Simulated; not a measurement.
# Forms of BiTe5: one energy to predict

Theory: DFT PBE, scalar-relativistic, plane waves, PAW. All cells share a 420 eV cutoff and Γ-centred k meshes spaced at most about 0.3 Å⁻¹ (about 0.25 or finer for metals, 2π included). No spin polarisation.

Temperature and zero-point effects are left out. Rows are sorted by volume; energies count from the lowest form computed. Coordination counts Te atoms around Bi (those within 1.25 times the shortest such distance or 1.15 times the sum of covalent radii; a plus sign parts nearer from farther groups; the shortest distance is added where it is long for a bond).

```
row                form    source  atoms        coordination  V (Å³/atom)  gap on mesh (eV)  ΔE (meV/atom)
  1              P4/mmm  invented      6              Bi 8+2         29.4                 0              ?
  2               F-43m  invented      6    Bi 16 from 3.7 Å         30.4                 0            367
  3               P-62m  invented      6              Bi 6+6         31.8                 0              0
  4  CaCu5 type, P6/mmm  invented      6  Bi 6+12 from 3.6 Å         32.1                 0            331
  5              P4/mmm  invented      6                Bi 2         52.1                 0            306
```

The cell of row 1:

```cif
data_structure
_symmetry_space_group_name_H-M 'P 1'
_symmetry_Int_Tables_number 1
_cell_length_a 3.9020
_cell_length_b 3.9020
_cell_length_c 11.5999
_cell_angle_alpha 90.000
_cell_angle_beta 90.000
_cell_angle_gamma 90.000
_cell_volume 176.61
loop_
_atom_site_label
_atom_site_type_symbol
_atom_site_fract_x
_atom_site_fract_y
_atom_site_fract_z
_atom_site_occupancy
Bi1 Bi 0.50000 0.50000 0.00000 1
Te1 Te 0.50000 0.50000 0.34393 1
Te2 Te 0.50000 0.50000 0.65607 1
Te3 Te 0.00000 0.00000 0.16195 1
Te4 Te 0.00000 0.00000 0.83805 1
Te5 Te 0.00000 0.00000 0.50000 1
```

Task: How far above the lowest form does the open row lie?

Result: 100 meV/atom, which puts it above row 3 and below row 5. Counting Te atoms around Bi, row 1 has Bi 8+2 and the lowest form (row 3) has Bi 6+6.

An observed structure of this formula, if there is one, may be missing.

No dispersion correction is applied, so the spacing and binding between layers, chains or molecules are poorly described (P4/mmm at 52.1 Å³/atom), and this can change margins and order among such cells. Spin–orbit coupling, which can matter for Bi and Te, is left out. In P-62m, P4/mmm at 29.4 Å³/atom, P4/mmm at 52.1 Å³/atom, P6/mmm, F-43m an odd number of electrons in the primitive cell allows no gap without spin; a larger cell or a magnetic state could open one. Cells relaxed within their symmetry can be saddle points. Some candidate types were left out of the draw beforehand, so a known form may be missing.
